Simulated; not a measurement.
Computed with DFT PBE, scalar-relativistic, plane waves, PAW. Settings: cutoff 420 eV, Γ-centred meshes spaced at most about 0.3 Å⁻¹, and about 0.25 Å⁻¹ or finer for metals (2π included), Gaussian smearing. No spin polarisation.

All energies are static (0 K, no zero-point motion).

Two forms of Hf₂AlN₃ were relaxed alike.

A. Space group P6_3/mmc (No. 194), hexagonal, a = 3.071 Å, c = 16.145 Å. Hf has 6 N at 2.23–2.29 Å, 9 Hf at 3.07–3.23 Å and 3 Al at 3.22 Å; Al has 6 N at 2.17 Å, 6 Al at 3.07 Å and 6 Hf at 3.22 Å; around N on a site of symmetry 3m lie 3 Al at 2.17 Å, 3 Hf at 2.29 Å and 1 N at 2.49 Å; around N on a site of symmetry -3m lie 6 Hf at 2.23 Å.

B. Space group I4/mmm (No. 139), tetragonal, a = 3.132 Å, c = 13.340 Å. Hf has 5 N at 2.22–2.23 Å, 1 N at 2.42 Å, 8 Hf at 3.12–3.13 Å and 4 Al at 3.15 Å; around Al lie 2 N at 2.02 Å, 4 N at 2.21 Å, 4 Al at 3.13 Å and 8 Hf at 3.15 Å; N on a site of symmetry 4mm is surrounded by 1 Al at 2.02 Å, 4 Hf at 2.22 Å and 1 Hf at 2.42 Å; N on a site of symmetry 4/mmm has 4 Al at 2.21 Å and 2 Hf at 2.23 Å.

Question: Which would you expect to be lower, and how large is the difference?

Answer: B is lower, by 146 meV/atom. A has space group P6_3/mmc (No. 194), 11.0 Å³/atom and no gap on its mesh; B has Hf and Al ordered on rock salt sites, space group I4/mmm (No. 139), 10.9 Å³/atom and no gap. Counting N atoms around Al and Hf (those within 1.25 times the shortest such distance or 1.15 times the sum of covalent radii, 1.27 where that leaves under three; a plus sign parts nearer from farther groups), A has Hf 6, Al 6 and B has Hf 6, Al 2+4. Both come from invented guesses. The lowest form computed isn't among them: it has Hf and Al ordered on rock salt sites, space group P-3m1 (No. 164), 10.8 Å³/atom and lies 17 meV/atom below the best shown.

Spin–orbit coupling, which can matter for Hf, is left out. Cells relaxed within their symmetry can be saddle points. Some candidate types were left out of the draw beforehand, so a known form may be missing.
